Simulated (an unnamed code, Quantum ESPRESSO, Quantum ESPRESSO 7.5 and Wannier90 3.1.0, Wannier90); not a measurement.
**Ballistic channels from Wannier functions: straight chain of alternating Mg and O, spacing 1.92 Å**

Aim: a Wannier model and the conductance steps that follow from it, for this wire: straight chain of alternating Mg and O, spacing 1.92 Å.

Main program and level: Quantum ESPRESSO 7.5 and Wannier90 3.1.0; plane-wave DFT, LDA, GBRV ultrasoft pseudopotentials (cross-check by the unnamed code with PAW datasets).

**1. Starting point**

The cell holds 2 atoms: 1 Mg and 1 O. Its edges and angles: a = 8.000 Å, b = 8.000 Å, c = 3.837 Å, α = 90.0°, β = 90.0°, γ = 90.0°. Vacuum lies along a and b. The structure's axis is c.

**2. Ground state**

The input, scf.in:

```
&control
  prefix = 'scf'
  outdir = './out'
  pseudo_dir = './pseudo'
  calculation = 'scf'
  tprnfor = .true.
/
&system
  ibrav = 0
  nat = 2
  ntyp = 2
  ecutwfc = 34
  ecutrho = 170
  occupations = 'smearing'
  smearing = 'mv'
  degauss = 0.005
/
&electrons
  conv_thr = 1e-07
  mixing_beta = 0.4
  electron_maxstep = 120
  mixing_mode = 'local-TF'
/
ATOMIC_SPECIES
  Mg  24.3050  mg_lda_v1.4.uspp.F.UPF
  O   15.9990  o_lda_v1.2.uspp.F.UPF
CELL_PARAMETERS angstrom
  8.00000000000000 0.00000000000000 0.00000000000000
  0.00000000000000 8.00000000000000 0.00000000000000
  0.00000000000000 0.00000000000000 3.83660000000000
ATOMIC_POSITIONS crystal
  Mg  0.000000000000 0.000000000000 0.000000000000
  O   0.000000000000 0.000000000000 0.500000000000
K_POINTS automatic
  1 1 20 0 0 0
```

The run is started by

```
$ OMP_NUM_THREADS=1 mpirun -n 2 pw.x -nk 1 -in scf.in > scf.out
```

Log:

```text
Program PWSCF v.7.5 starts
[citation notice left out]

     Parallel version (MPI & OpenMP), running on       2 processor cores
     Number of MPI processes:                 2
     Threads/MPI process:                     1

     MPI processes distributed on     1 nodes
[...]
Current dimensions of program PWSCF are:
     Max number of different atomic species (ntypx) = 10
     Max number of k-points (npk) =  40000
     Max angular momentum in pseudopotentials (lmaxx) =  4
     Message from routine setup:
     using ibrav=0 with symmetry is DISCOURAGED, use correct ibrav instead

     R & G space division:  proc/nbgrp/npool/nimage =       2
     Subspace diagonalization in iterative solution of the eigenvalue problem:
     a serial algorithm will be used

     Parallelization info
     --------------------
     sticks:   dense  smooth     PW     G-vecs:    dense   smooth      PW
     Min        1546    1234    358                31001    22183    3449
     Max        1547    1235    359                31002    22184    3450
     Sum        3093    2469    717                62003    44367    6899

     Using Slab Decomposition

     bravais-lattice index     =            0
     lattice parameter (alat)  =      15.1178  a.u.
     unit-cell volume          =    1657.0022 (a.u.)^3
     number of atoms/cell      =            2
     number of atomic types    =            2
     number of electrons       =        16.00
     number of Kohn-Sham states=           12
     kinetic-energy cutoff     =      34.0000  Ry
     charge density cutoff     =     170.0000  Ry
     scf convergence threshold =      1.0E-07
     mixing beta               =       0.4000
     number of iterations used =            8  local-TF  mixing
     Exchange-correlation= SLA  PZ   NOGX NOGC
                           (   1   1   0   0   0   0   0)

     celldm(1)=  15.117809  celldm(2)=   0.000000  celldm(3)=   0.000000
     celldm(4)=   0.000000  celldm(5)=   0.000000  celldm(6)=   0.000000

     crystal axes: (cart. coord. in units of alat)
               a(1) = (   1.000000   0.000000   0.000000 )
               a(2) = (   0.000000   1.000000   0.000000 )
               a(3) = (   0.000000   0.000000   0.479575 )

     reciprocal axes: (cart. coord. in units 2 pi/alat)
               b(1) = (  1.000000  0.000000  0.000000 )
               b(2) = (  0.000000  1.000000  0.000000 )
               b(3) = (  0.000000  0.000000  2.085180 )

     PseudoPot. # 1 for Mg read from file:
     ./pseudo/mg_lda_v1.4.uspp.F.UPF
     Pseudo is Ultrasoft, Zval = 10.0
     Generated by new atomic code, or converted to UPF format
     Using radial grid of  821 points,  7 beta functions with:
                l(1) =   0
                l(2) =   0
                l(3) =   0
                l(4) =   1
                l(5) =   1
                l(6) =   2
                l(7) =   2
     Q(r) pseudized with  8 coefficients,  rinner =    1.200   1.200   1.200
                                                       1.200   1.200

     PseudoPot. # 2 for O  read from file:
     ./pseudo/o_lda_v1.2.uspp.F.UPF
     Pseudo is Ultrasoft + core correction, Zval =  6.0
     Generated by new atomic code, or converted to UPF format
     Using radial grid of  737 points,  5 beta functions with:
                l(1) =   0
                l(2) =   0
                l(3) =   1
                l(4) =   1
                l(5) =   2
     Q(r) pseudized with  8 coefficients,  rinner =    0.900   0.900   0.900
                                                       0.900   0.900

     atomic species   valence    mass     pseudopotential
     Mg               10.00    24.30500     Mg( 1.00)
     O                 6.00    15.99900     O ( 1.00)

     16 Sym. Ops., with inversion, found

   Cartesian axes

     site n.     atom                  positions (alat units)
         1        Mg     tau(   1) = (   0.0000000   0.0000000   0.0000000  )
         2        O      tau(   2) = (   0.0000000   0.0000000   0.2397875  )

     number of k points=    11  Marzari-Vanderbilt smearing, width (Ry)=  0.0050
                       cart. coord. in units 2pi/alat
        k(    1) = (   0.0000000   0.0000000   0.0000000), wk =   0.1000000
        k(    2) = (   0.0000000   0.0000000   0.1042590), wk =   0.2000000
        k(    3) = (   0.0000000   0.0000000   0.2085180), wk =   0.2000000
        k(    4) = (   0.0000000   0.0000000   0.3127769), wk =   0.2000000
        k(    5) = (   0.0000000   0.0000000   0.4170359), wk =   0.2000000
        k(    6) = (   0.0000000   0.0000000   0.5212949), wk =   0.2000000
        k(    7) = (   0.0000000   0.0000000   0.6255539), wk =   0.2000000
        k(    8) = (   0.0000000   0.0000000   0.7298129), wk =   0.2000000
        k(    9) = (   0.0000000   0.0000000   0.8340718), wk =   0.2000000
        k(   10) = (   0.0000000   0.0000000   0.9383308), wk =   0.2000000
        k(   11) = (   0.0000000   0.0000000  -1.0425898), wk =   0.1000000

     Dense  grid:    62003 G-vectors     FFT dimensions: (  64,  64,  32)

     Smooth grid:    44367 G-vectors     FFT dimensions: (  60,  60,  27)

     Estimated max dynamical RAM per process >     126.20 MB

     Estimated total dynamical RAM >     252.40 MB

     Check: negative core charge=   -0.000001

     Initial potential from superposition of free atoms

     starting charge      15.6998, renormalised to      16.0000

     negative rho (up, down):  1.731E-04 0.000E+00
     Starting wfcs are    9 randomized atomic wfcs +    3 random wfcs

     total cpu time spent up to now is        0.6 secs

     per-process dynamical memory:    30.1 Mb

     Self-consistent Calculation

     iteration #  1     ecut=    34.00 Ry     beta= 0.40
     Davidson diagonalization with overlap
     ethr =  1.00E-02,  avg # of iterations =  7.0

     negative rho (up, down):  1.222E-07 0.000E+00

     total cpu time spent up to now is        1.8 secs

     total energy              =    -157.42372442 Ry
     estimated scf accuracy    <       0.83880580 Ry

     iteration #  2     ecut=    34.00 Ry     beta= 0.40
[...]
total energy              =    -157.34203497 Ry
     estimated scf accuracy    <       0.29158622 Ry

     iteration #  3     ecut=    34.00 Ry     beta= 0.40
[...]
total energy              =    -157.36137339 Ry
     estimated scf accuracy    <       0.04445684 Ry

     iteration #  4     ecut=    34.00 Ry     beta= 0.40
[...]
total energy              =    -157.35625773 Ry
     estimated scf accuracy    <       0.02448942 Ry

     iteration #  5     ecut=    34.00 Ry     beta= 0.40
[...]
total energy              =    -157.36078268 Ry
     estimated scf accuracy    <       0.00112812 Ry

     iteration #  6     ecut=    34.00 Ry     beta= 0.40
[...]
negative rho (up, down):  3.348E-08 0.000E+00

[...]
total energy              =    -157.36086287 Ry
     estimated scf accuracy    <       0.00050016 Ry

     iteration #  7     ecut=    34.00 Ry     beta= 0.40
[...]
negative rho (up, down):  9.954E-05 0.000E+00

[...]
total energy              =    -157.36099059 Ry
     estimated scf accuracy    <       0.00004047 Ry

     iteration #  8     ecut=    34.00 Ry     beta= 0.40
[...]
negative rho (up, down):  9.934E-05 0.000E+00

[...]
total energy              =    -157.36100303 Ry
     estimated scf accuracy    <       0.00001601 Ry

     iteration #  9     ecut=    34.00 Ry     beta= 0.40
[...]
negative rho (up, down):  1.340E-04 0.000E+00

[...]
total energy              =    -157.36100154 Ry
     estimated scf accuracy    <       0.00000985 Ry

     iteration # 10     ecut=    34.00 Ry     beta= 0.40
[...]
negative rho (up, down):  1.537E-04 0.000E+00

[...]
total energy              =    -157.36100136 Ry
     estimated scf accuracy    <       0.00000213 Ry

     iteration # 11     ecut=    34.00 Ry     beta= 0.40
[...]
negative rho (up, down):  1.439E-04 0.000E+00

[...]
total energy              =    -157.36100148 Ry
     estimated scf accuracy    <       0.00000021 Ry

     iteration # 12     ecut=    34.00 Ry     beta= 0.40
[...]
negative rho (up, down):  1.438E-04 0.000E+00

[...]
End of self-consistent calculation

          k = 0.0000 0.0000 0.0000 (  5529 PWs)   bands (ev):

   -77.7889 -45.3072 -45.3072 -45.0491 -18.8035  -5.5523  -4.5890  -4.5890
    -1.6717   1.4008   1.4008   1.4618

          k = 0.0000 0.0000 0.1043 (  5549 PWs)   bands (ev):

   -77.7890 -45.3073 -45.3073 -45.0494 -18.7990  -5.5877  -4.5832  -4.5832
    -1.6280   1.4083   1.4083   1.4912

          k = 0.0000 0.0000 0.2085 (  5545 PWs)   bands (ev):

   -77.7890 -45.3073 -45.3073 -45.0495 -18.7859  -5.6864  -4.5659  -4.5659
    -1.5021   1.4302   1.4302   1.5783

          k = 0.0000 0.0000 0.3128 (  5521 PWs)   bands (ev):

   -77.7889 -45.3072 -45.3072 -45.0497 -18.7655  -5.8319  -4.5383  -4.5383
    -1.3064   1.4641   1.4641   1.7194

          k = 0.0000 0.0000 0.4170 (  5521 PWs)   bands (ev):

   -77.7889 -45.3072 -45.3072 -45.0503 -18.7395  -6.0044  -4.5031  -4.5031
    -1.0551   1.5061   1.5061   1.9078

          k = 0.0000 0.0000 0.5213 (  5541 PWs)   bands (ev):

   -77.7889 -45.3072 -45.3072 -45.0512 -18.7105  -6.1837  -4.4632  -4.4632
    -0.7610   1.5515   1.5515   2.1313

[...]
the Fermi energy is    -3.1603 ev

!    total energy              =    -157.36100147 Ry
     estimated scf accuracy    <       0.00000005 Ry
     smearing contrib. (-TS)   =       0.00000000 Ry
     internal energy E=F+TS    =    -157.36100147 Ry

     The total energy is F=E-TS. E is the sum of the following terms:
     one-electron contribution =    -256.07485390 Ry
     hartree contribution      =     125.16573739 Ry
     xc contribution           =     -23.50114673 Ry
     ewald contribution        =      -2.95073824 Ry

     convergence has been achieved in  12 iterations

     negative rho (up, down):  1.438E-04 0.000E+00

     Forces acting on atoms (cartesian axes, Ry/au):

     atom    1 type  1   force =     0.00000000    0.00000000    0.00000000
     atom    2 type  2   force =     0.00000000    0.00000000    0.00000000

     Total force =     0.000000     Total SCF correction =     0.000000

[...]
=------------------------------------------------------------------------------=
   JOB DONE.
=------------------------------------------------------------------------------=
```

Elapsed: 13 s, on 2 MPI ranks of Arm Neoverse V1, shared host; peak memory 0.34 GiB; 25 s of CPU time.

Read from the output:

* free energy: -2141.0055 eV
* Fermi energy: -3.160 eV

The program's own clock; routines nest. Time by routine:

| routine | wall time (s) | calls |
| --- | --- | --- |
| PWSCF | 12.05 | 1 |
| electrons | 11.23 | 1 |
| c_bands | 5.14 | 12 |
| cegterg | 4.87 | 132 |
| fftw | 4.22 | 9552 |
| h_psi | 4.21 | 518 |
| vloc_psi | 3.83 | 518 |
| sum_band | 2.91 | 12 |
| newd | 1.9 | 13 |
| mix_rho | 1.36 | 12 |
| ffts | 0.79 | 1252 |
| init_run | 0.47 | 1 |
| calbec | 0.27 | 694 |
| forces | 0.2 | 1 |

The run needed 12 iterations to bring the estimated error under 1e-07 Ry.

**3. Full uniform mesh without symmetry**

Wannier90 needs the states on a whole uniform mesh, listed point by point, without symmetry.

nscf.in, as its differences from the input of step 2:

```diff
@@ -1,7 +1,6 @@
 &control
-  prefix = 'scf'
+  prefix = 'nscf'
   outdir = './out'
   pseudo_dir = './pseudo'
-  calculation = 'scf'
-  tprnfor = .true.
+  calculation = 'nscf'
 /
@@ -16,5 +15,8 @@
   degauss = 0.005
+  nosym = .true.
+  noinv = .true.
+  nbnd = 22
 /
 &electrons
-  conv_thr = 1e-07
+  conv_thr = 1e-09
   mixing_beta = 0.4
@@ -22,2 +24,3 @@
   mixing_mode = 'local-TF'
+  diago_full_acc = .true.
 /
@@ -33,3 +36,13 @@
   O   0.000000000000 0.000000000000 0.500000000000
-K_POINTS automatic
-  1 1 20 0 0 0
+K_POINTS crystal
+10
+  0.0000000000 0.0000000000 0.0000000000 0.1
+  0.0000000000 0.0000000000 0.1000000000 0.1
+  0.0000000000 0.0000000000 0.2000000000 0.1
+  0.0000000000 0.0000000000 0.3000000000 0.1
+  0.0000000000 0.0000000000 0.4000000000 0.1
+  0.0000000000 0.0000000000 0.5000000000 0.1
+  0.0000000000 0.0000000000 0.6000000000 0.1
+  0.0000000000 0.0000000000 0.7000000000 0.1
+  0.0000000000 0.0000000000 0.8000000000 0.1
+  0.0000000000 0.0000000000 0.9000000000 0.1
```

The run is started by

```
$ cp -r out/scf.save out/nscf.save
$ cp out/scf.xml out/nscf.xml
$ OMP_NUM_THREADS=1 mpirun -n 2 pw.x -nk 1 -in nscf.in > nscf.out
```

Log:

```text
[banner, memory and clock lines left out]
Program PWSCF v.7.5 starts
[citation notice left out]

[...]
bravais-lattice index     =            0
     lattice parameter (alat)  =      15.1178  a.u.
     unit-cell volume          =    1657.0022 (a.u.)^3
     number of atoms/cell      =            2
     number of atomic types    =            2
     number of electrons       =        16.00
     number of Kohn-Sham states=           22
     kinetic-energy cutoff     =      34.0000  Ry
     charge density cutoff     =     170.0000  Ry
     Exchange-correlation= SLA  PZ   NOGX NOGC
                           (   1   1   0   0   0   0   0)

[...]
PseudoPot. # 1 for Mg read from file:
     ./pseudo/mg_lda_v1.4.uspp.F.UPF
     Pseudo is Ultrasoft, Zval = 10.0
     Generated by new atomic code, or converted to UPF format
     Using radial grid of  821 points,  7 beta functions with:
                l(1) =   0
                l(2) =   0
                l(3) =   0
                l(4) =   1
                l(5) =   1
                l(6) =   2
                l(7) =   2
     Q(r) pseudized with  8 coefficients,  rinner =    1.200   1.200   1.200
                                                       1.200   1.200

     PseudoPot. # 2 for O  read from file:
     ./pseudo/o_lda_v1.2.uspp.F.UPF
     Pseudo is Ultrasoft + core correction, Zval =  6.0
     Generated by new atomic code, or converted to UPF format
     Using radial grid of  737 points,  5 beta functions with:
                l(1) =   0
                l(2) =   0
                l(3) =   1
                l(4) =   1
                l(5) =   2
     Q(r) pseudized with  8 coefficients,  rinner =    0.900   0.900   0.900
                                                       0.900   0.900

     atomic species   valence    mass     pseudopotential
     Mg               10.00    24.30500     Mg( 1.00)
     O                 6.00    15.99900     O ( 1.00)

     No symmetry found

[...]
number of k points=    10  Marzari-Vanderbilt smearing, width (Ry)=  0.0050
[...]
Dense  grid:    62003 G-vectors     FFT dimensions: (  64,  64,  32)

     Smooth grid:    44367 G-vectors     FFT dimensions: (  60,  60,  27)

     Check: negative core charge=   -0.000001

     The potential is recalculated from file :
     ./out/nscf.save/charge-density

     negative rho (up, down):  1.438E-04 0.000E+00
     Starting wfcs are    9 randomized atomic wfcs +   13 random wfcs

     Band Structure Calculation
     Davidson diagonalization with overlap

     ethr =  6.25E-12,  avg # of iterations = 54.8

     End of band structure calculation

          k = 0.0000 0.0000 0.0000 (  5529 PWs)   bands (ev):

   -77.7894 -45.3076 -45.3076 -45.0495 -18.8002  -5.5494  -4.5865  -4.5865
    -1.6714   1.4013   1.4013   1.4610   1.8766   3.3282   4.0605   4.0605
     4.3493   7.0936   7.5851   7.5851   8.0146   9.0892

          k = 0.0000 0.0000 0.2085 (  5545 PWs)   bands (ev):

   -77.7894 -45.3077 -45.3077 -45.0499 -18.7827  -5.6835  -4.5633  -4.5633
    -1.5018   1.4307   1.4307   1.5775   1.9783   3.4290   4.1156   4.1156
     4.4416   7.1868   7.2370   7.2370   7.2947   8.7773

[...]
the Fermi energy is    -3.9876 ev
     (compare with:    -3.1603 eV, computed in scf)

[...]
```

It took 9.5 s on 2 MPI ranks; peak memory 0.14 GiB; 19 s of CPU time.

Numbers from this step:

```
Fermi energy : -3.988 eV
```

The program's own clock; routines nest. Time by routine:

| routine | wall time (s) | calls |
| --- | --- | --- |
| PWSCF | 8.94 | 1 |
| electrons | 8.49 | 1 |
| c_bands | 8.49 | 1 |
| cegterg | 8.19 | 31 |
| h_psi | 6.11 | 589 |
| vloc_psi | 5.6 | 589 |
| fftw | 5.17 | 11324 |
| init_run | 0.29 | 1 |
| cdiaghg | 0.28 | 558 |
| h_psi:calbec | 0.25 | 589 |
| calbec | 0.25 | 589 |
| add_vuspsi | 0.24 | 589 |
| s_psi | 0.23 | 589 |
| newd | 0.15 | 1 |

(Part 1 of 4 ends here.)

[Logs are printed without paths, hosts, clocks, repeated set-up lines and the standing remarks that a program may print on its own settings, such as how far it seeks lower states.]

[Hosts, paths, dates, database ids (printed as entryN), source tags and the programs' standing remarks are cut or masked in the printed files.]

[Maps of the electrostatic potential energy from the unnamed code leave out the sawtooth potential of an applied field or a dipole correction, so their vacuum need not be flat; planar profiles and work functions include it.]
